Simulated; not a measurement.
The calculation used DFT PBE, scalar-relativistic, plane waves, PAW. All cells share a 420 eV cutoff and Γ-centred k meshes spaced about 0.3 Å⁻¹ or finer (0.25 for metals, 2π included). No spin polarisation.

Temperature and zero-point effects are left out.

Compare these two cells of ScAl2N3, each relaxed at this level.

A.

```cif
data_structure
_symmetry_space_group_name_H-M 'P3m1'
_symmetry_Int_Tables_number 156
_cell_length_a 3.1535
_cell_length_b 3.1535
_cell_length_c 8.0009
_cell_angle_alpha 90.000
_cell_angle_beta 90.000
_cell_angle_gamma 120.000
_cell_volume 68.90
loop_
_atom_site_label
_atom_site_type_symbol
_atom_site_symmetry_multiplicity
_atom_site_Wyckoff_symbol
_atom_site_fract_x
_atom_site_fract_y
_atom_site_fract_z
_atom_site_occupancy
Sc1 Sc 1 a 0.00000 0.00000 0.22422 1
Al1 Al 1 c 0.66667 0.33333 0.56937 1
Al2 Al 1 a 0.00000 0.00000 0.88597 1
N1 N 1 c 0.66667 0.33333 0.33718 1
N2 N 1 a 0.00000 0.00000 0.65085 1
N3 N 1 b 0.33333 0.66667 0.98241 1
```

B.

```cif
data_structure
_symmetry_space_group_name_H-M 'Cmc2_1'
_symmetry_Int_Tables_number 36
_cell_length_a 9.8761
_cell_length_b 5.6795
_cell_length_c 5.0230
_cell_angle_alpha 90.000
_cell_angle_beta 90.000
_cell_angle_gamma 90.000
_cell_volume 281.75
loop_
_atom_site_label
_atom_site_type_symbol
_atom_site_symmetry_multiplicity
_atom_site_Wyckoff_symbol
_atom_site_fract_x
_atom_site_fract_y
_atom_site_fract_z
_atom_site_occupancy
Sc1 Sc 4 a 0.00000 0.32229 0.52138 1
Al1 Al 8 b 0.67121 0.66451 0.00509 1
N1 N 8 b 0.68094 0.65156 0.62664 1
N2 N 4 a 0.00000 0.30907 0.09016 1
```

Question: Which would you expect to be lower, and how large is the difference?

Answer: B is lower, by 122 meV/atom. A has space group P3m1 (No. 156), 11.5 Å³/atom and a gap of 3.26 eV on its mesh; B has Sc and Al ordered on wurtzite sites, space group Cmc2_1 (No. 36), 11.7 Å³/atom and a gap of 2.99 eV. Counting N atoms around Al and Sc (those within 1.25 times the shortest such distance or 1.15 times the sum of covalent radii, 1.27 where that leaves under three; a plus sign parts nearer from farther groups), A has Sc 3+3, Al 4 and B has Sc 4, Al 4. Both come from trial cells of a structure search.

Kohn–Sham gaps at this level usually fall short of measured ones. With atoms moved at random, B came back. A had no clear such test and can be a saddle point.

Wall-clock times, where recorded: PBE cell relaxation (2 runs, 6 to 12 atoms), 33 to 66 s each on one thread; PBE phonon run, 11 min on 3 threads. They ran on Intel Xeon 6975P-C (Granite Rapids). Launch command of the longest: `dft run input.yaml --threads 3 --pin off --max-ram 7680MiB --backend cpu --events-out ev --progress --plain --runs-dir out`. Each time covers all that its run computed. The hosts were shared, so the times are rough. The program was a development build.
